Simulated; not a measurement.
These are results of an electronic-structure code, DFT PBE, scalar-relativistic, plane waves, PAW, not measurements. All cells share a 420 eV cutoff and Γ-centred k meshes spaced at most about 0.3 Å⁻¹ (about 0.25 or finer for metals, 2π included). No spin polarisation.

Each guess is relaxed in cell and atoms at zero pressure, on a coarse mesh first where it starts far from rest and then on a converged one. The steps can't lower the symmetry of the start, but it can rise. Energies are static (0 K, no zero-point motion).

Two unrelaxed guesses for GaSe2:

A.

```xyz
3
Lattice="0.0000 3.6345 3.6345 3.6345 0.0000 3.6345 3.6345 3.6345 0.0000" Properties=species:S:1:pos:R:3 pbc="T T T"
Ga    0.0000    0.0000    0.0000
Se    5.4517    5.4517    5.4517
Se    1.8172    1.8172    1.8172
```

B.

```xyz
6
Lattice="0.0000 4.1433 4.1433 4.1433 0.0000 4.1433 4.1433 4.1433 0.0000" Properties=species:S:1:pos:R:3 pbc="T T T"
Ga    4.1433    4.1433    4.1433
Ga    6.2149    6.2149    6.2149
Se    1.0358    1.0358    1.0358
Se    1.0358    3.1074    3.1074
Se    3.1074    1.0358    3.1074
Se    3.1074    3.1074    1.0358
```

Question: Where do they end, and which end is lower?

Answer: A ends lower, by 117 meV/atom. A: Fm-3m at 32.0 Å³/atom → Fm-3m (fluorite type) at 22.9 Å³/atom; B: Fd-3m at 23.7 Å³/atom → Fd-3m at 23.9 Å³/atom. Counting Se atoms around Ga (those within 1.25 times the shortest such distance or 1.15 times the sum of covalent radii, 1.27 where that leaves under three; the shortest distance is added where it exceeds 1.18 times the sum of covalent radii), the end of A has Ga 8 and the end of B has Ga 12 from 3.4 Å. End of A. Conventional cell: a = 6.500 Å. Ga is surrounded by 8 Se at 2.81 Å; around Se lie 4 Ga at 2.81 Å and 6 Se at 3.25 Å. End of B. Conventional cell: a = 8.309 Å. Ga is surrounded by 12 Se at 3.44 Å and 4 Ga at 3.60 Å (long against the sum of covalent radii); Se is surrounded by 6 Se at 2.94 Å and 6 Ga at 3.44 Å.

Ends held by symmetry can be saddle points. Neither end is the lowest form computed: that has space group P-3m1 (No. 164) and lies 0.37 eV/atom below the better end. Even the lowest of the cells shown lies +0.17 eV/atom against the elements. In Fm-3m an odd number of electrons in the primitive cell allows no gap without spin; a larger cell or a magnetic state could open one. Some structure types and database cells were kept out of the candidates from the start, so a known form may be missing.
